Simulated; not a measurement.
Computed with DFT PBE, scalar-relativistic, plane waves, PAW. All cells share a 420 eV cutoff and Γ-centred k meshes spaced at most about 0.3 Å⁻¹ (about 0.25 or finer for metals, 2π included). No spin polarisation in the final relaxations.

All energies are static (0 K, no zero-point motion).

Two relaxed structures of GaBi:

A.

Space group Fd-3m:1 (No. 227). a = 7.591 Å, b = 7.591 Å, c = 7.591 Å, α = 90.00°, β = 90.00°, γ = 90.00°
```
atom  site  symmetry       x       y       z
  Ga    8b      -43m  0.0000  0.0000  0.5000
  Bi    8a      -43m  0.5000  0.0000  0.5000
```

B.

Space group P6/mmm (No. 191). a = 6.081 Å, b = 6.081 Å, c = 5.389 Å, α = 90.00°, β = 90.00°, γ = 120.00°
| atom | site | symmetry | x | y | z |
| --- | --- | --- | --- | --- | --- |
| Ga | 3f | mmm | 0.0000 | 0.5000 | 0.0000 |
| Bi | 2d | -6m2 | 0.6667 | 0.3333 | 0.5000 |
| Bi | 1a | 6/mmm | 0.0000 | 0.0000 | 0.0000 |

Task: Which is lower in energy, and by how much?

Result: A is lower, by 48 meV/atom. A has the NaTl (B32) type, space group Fd-3m (No. 227), 27.3 Å³/atom and no gap on its mesh; B has the CoSn type, space group P6/mmm (No. 191), 28.8 Å³/atom and no gap. Counting all near atoms (those within 1.25 times the shortest distance at each site; a plus sign parts nearer from farther groups; a slash parts the counts of unlike sites), A has Ga 8+6, Bi 8+6 and B has Ga 10, Bi 6/9. The denser one is the lower, and pressure would at first widen the difference. Even the lower one lies +0.14 eV/atom against the reference forms of the elements (uncorrected), so neither is stable at this level. In A, around Ga lie 4 Bi at 3.29 Å, 4 Ga at 3.29 Å and 6 Bi at 3.80 Å; Bi has 4 Bi at 3.29 Å, 4 Ga at 3.29 Å and 6 Ga at 3.80 Å. In B, Ga is surrounded by 4 Ga at 3.04 Å and 6 Bi at 3.04–3.22 Å; Bi on a site of symmetry -6m2 is surrounded by 6 Ga at 3.22 Å and 3 Bi at 3.51 Å; Bi on a site of symmetry 6/mmm has 6 Ga at 3.04 Å. Both come from invented guesses. A third cell relaxed alike, in P4/mmm, lies 48 meV/atom below the lower of the two.

Spin–orbit coupling, which can matter for Bi, is left out. Cells relaxed within their symmetry can be saddle points.

Cost: 3 of the runs behind this (PBE cell relaxation; inputs of 2 to 6 atoms) took 33 s to 2.3 min of wall time each, on one thread of Arm Neoverse V2. Launch command: `dft run input.yaml --threads 1 --pin off --max-ram 2560MiB --backend cpu --events-out ev --progress --plain --runs-dir out`. The hosts were shared with other jobs. The program was a development build.
